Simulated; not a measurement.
Below is a relaxed structure of HfAl₃N₄. The cell was found from a structure generator's guess, not taken from experiment.

Method: DFT PBE, scalar-relativistic, plane waves, PAW. Cutoff 420 eV, Γ-centred mesh, Gaussian smearing, no spin polarisation.

```
Hf Al N
1.0
    -2.14822    2.14822    4.17349
     2.14822   -2.14822    4.17349
     2.14822    2.14822   -4.17349
Hf Al N
1 3 4
Direct
  0.50000 0.50000 0.00000
  0.00000 0.00000 0.00000
  0.75000 0.25000 0.50000
  0.25000 0.75000 0.50000
  0.76632 0.76632 0.00000
  0.23368 0.23368 0.00000
  0.50000 0.00000 0.50000
  0.00000 0.50000 0.50000
```

The zero of energy is the elements' standard structures at the same level (N₂ as a molecule); no fitted shifts are applied.

Task: Find its symmetry and describe it.

Result: I4/mmm (No. 139), with Hf and Al ordered on rock salt sites. Conventional cell: a = 4.296 Å, c = 8.347 Å. Hf is surrounded by 6 N at 2.15–2.22 Å and 12 Al at 2.99–3.04 Å; Al on a site of symmetry 4/mmm is surrounded by 2 N at 1.95 Å, 4 N at 2.15 Å, 8 Al at 2.99 Å and 4 Hf at 3.04 Å; Al on a site of symmetry -4m2 has 6 N at 2.09–2.15 Å, 4 Hf at 2.99 Å and 8 Al at 2.99–3.04 Å; N on a site of symmetry 4mm is surrounded by 1 Al at 1.95 Å, 4 Al at 2.15 Å and 1 Hf at 2.22 Å; 1 more site not described.

Task: How far does it lie from the elements in energy?

Result: −1.01 eV/atom.

Task: Is it a metal?

Result: Yes, bands cross the Fermi level on the 12×12×12 mesh.

The last run used a 12×12×12 mesh for its 8-atom cell and Gaussian smearing of 0.10 eV. Spin–orbit coupling, which can matter for Hf, is left out. Symmetry constrained the relaxation, so the result can be a saddle point. Another cell of HfAl3N4 relaxed alike, in R-3m, lies 179 meV/atom lower, so this cell isn't the stable form at this level.

Wall times with 8 atoms in the input, where recorded: PBE single point, 8.1 s; PBE cell relaxation (3 runs), 65 s to 1.9 min each. They ran on one thread of Intel Xeon Platinum 8375C (Ice Lake). Launch command: `dft run input.yaml --threads 1 --pin off --max-ram 2560MiB --backend cpu --events-out ev --progress --plain --runs-dir out`. The times give a sense of scale, and aren't a controlled comparison. The hosts were shared, and the program was a development build.
